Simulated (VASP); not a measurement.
Write the native input for VASP 6.6.1 that does the following.

```
Task                    : density of states
Functional              : PBE
Potentials or basis     : VASP PAW PBE potentials, release 64 (Tl_d)
Cutoff                  : 520 eV
k mesh                  : 13 × 13 × 13
Occupations             : fermi-dirac, width 0.08 eV
Spin                    : no spin polarisation
Dipole correction       : no
k mesh for the DOS      : 20 × 20 × 20
Occupations for the DOS : tetrahedron
Further INCAR settings  : ALGO = Fast; EDIFF = 1e-07
```

Tl:

```
Tl
1.0
     3.25101    0.00000    0.00000
     0.00000    3.25101    0.00000
     0.00000    0.00000    3.25101
Tl
1
Direct
  0.00000 0.00000 0.00000
```

This isn't the form of Tl at room conditions, which is hcp.

The input as run:

POSCAR

```
Tl
1.0
    3.2510082846      0.0000000000      0.0000000000
    0.0000000000      3.2510082846      0.0000000000
    0.0000000000      0.0000000000      3.2510082846
Tl
1
Direct
    0.0000000000      0.0000000000      0.0000000000
```

INCAR.step1

```
PREC     = Accurate       # precision mode
ENCUT    = 520            # plane-wave cutoff, eV
EDIFF    = 1E-7           # SCF threshold, eV
ISMEAR   = -1             # smearing method
SIGMA    = 0.08           # smearing width, eV
LREAL    = False          # projectors in reciprocal space
LASPH    = True           # aspherical terms in the spheres
NELM     = 100            # most SCF steps
ALGO     = Fast           # electronic algorithm
ISIF     = 2              # what is computed and relaxed
LWAVE    = False          # write WAVECAR
LCHARG   = True           # write CHGCAR
GGA      = PE             # functional
NBANDS   = 12             # bands
```

KPOINTS.step1

```
Automatic mesh
0
Gamma
  13 13 13
```

INCAR.step2

```
PREC     = Accurate       # precision mode
ENCUT    = 520            # plane-wave cutoff, eV
EDIFF    = 1E-7           # SCF threshold, eV
ISMEAR   = -5             # smearing method
SIGMA    = 0.08           # smearing width, eV
LREAL    = False          # projectors in reciprocal space
LASPH    = True           # aspherical terms in the spheres
NELM     = 100            # most SCF steps
ALGO     = Fast           # electronic algorithm
ISIF     = 2              # what is computed and relaxed
LWAVE    = False          # write WAVECAR
LCHARG   = False          # write CHGCAR
GGA      = PE             # functional
LORBIT   = 11             # projections on sites
NEDOS    = 2001           # points of the DOS
ICHARG   = 11             # starting density
```

KPOINTS.step2

```
Automatic mesh
0
Gamma
  20 20 20
```

Potentials or basis: VASP PAW PBE potentials, release 64 (Tl_d).

Command:

```sh
$ cat potpaw_PBE.64/Tl_d/POTCAR > POTCAR
$ cp INCAR.step1 INCAR
$ cp KPOINTS.step1 KPOINTS
$ mpirun -np 1 vasp_std > vasp.out
$ cp INCAR.step2 INCAR
$ cp KPOINTS.step2 KPOINTS
$ mpirun -np 1 vasp_std > vasp.out
```

It gave:

```json
{
  "Valence electrons inside the program's atomic spheres": "Tl 11.20"
}
```

It took 33 s on 1 thread of Intel(R) Xeon(R) Platinum 8488C (Sapphire Rapids), with other jobs on the host, peak memory 0.21 GiB.
